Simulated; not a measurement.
## Property card for Al$_{3}$N$_{2}$

The calculation used DFT PBE, scalar-relativistic, plane waves, PAW.

Plane waves to 420 eV, a k mesh through Γ of 14×14×6 on the computed 5-atom cell and Gaussian smearing (0.10 eV); no spin polarisation.

The structure is relaxed at this level of theory with its symmetry kept, and needn't be the ground state of this composition.

```yaml
crystal:
  lattice:
    - [1.96776, -1.96837, 0.02199]
    - [1.96776, 1.96837, 0.02199]
    - [-0.14132, 0.00000, 7.38066]
  atoms:
    - { symbol: Al, position: [0.18900, 0.18900, 0.04058] }
    - { symbol: Al, position: [0.69777, 0.69777, 0.35554] }
    - { symbol: Al, position: [0.20308, 0.20308, 0.66663] }
    - { symbol: N, position: [0.70191, 0.70191, 0.62247] }
    - { symbol: N, position: [0.19722, 0.19722, 0.31478] }
```

- Space group: Cm (No. 8)
- Volume per atom: 11.44 Å³
- Formation energy from the elements' standard states (uncorrected): -0.658 eV/atom
- Kohn–Sham band gap: none (metal)
- Density of states at the Fermi level: 0.8 states/eV per cell
- Orbital (Löwdin) character within 0.5 eV of the Fermi level: Al 3p 61 %, Al 3s 16 %, N 2p 15 %, unprojected 4 %
- Bader charge by site (e): Al (1 in the cell) 0.24, Al (1 in the cell) 2.43, Al (1 in the cell) 2.29, N (1 in the cell) -2.44, N (1 in the cell) -2.53

Another cell of Al3N2 relaxed alike, in P2_1/m, lies 53 meV/atom lower, so this cell isn't the stable form at this level.

The cell was found from a structure generator's guess, not taken from experiment. Löwdin shares on free-atom orbitals overweight diffuse shells.

Wall times, where recorded: PBE single point (5 atoms), 3 min; PBE cell relaxation (2 runs, 5 to 10 atoms), 4.8 to 4.9 min each. They ran on one thread of Arm Neoverse V1. Launch command: `dft run input.yaml --threads 1 --pin off --max-ram 2560MiB --backend cpu --events-out ev --progress --plain --runs-dir out`. Each time covers all that its run computed. The hosts were shared, so the times are rough. The program was a development build.
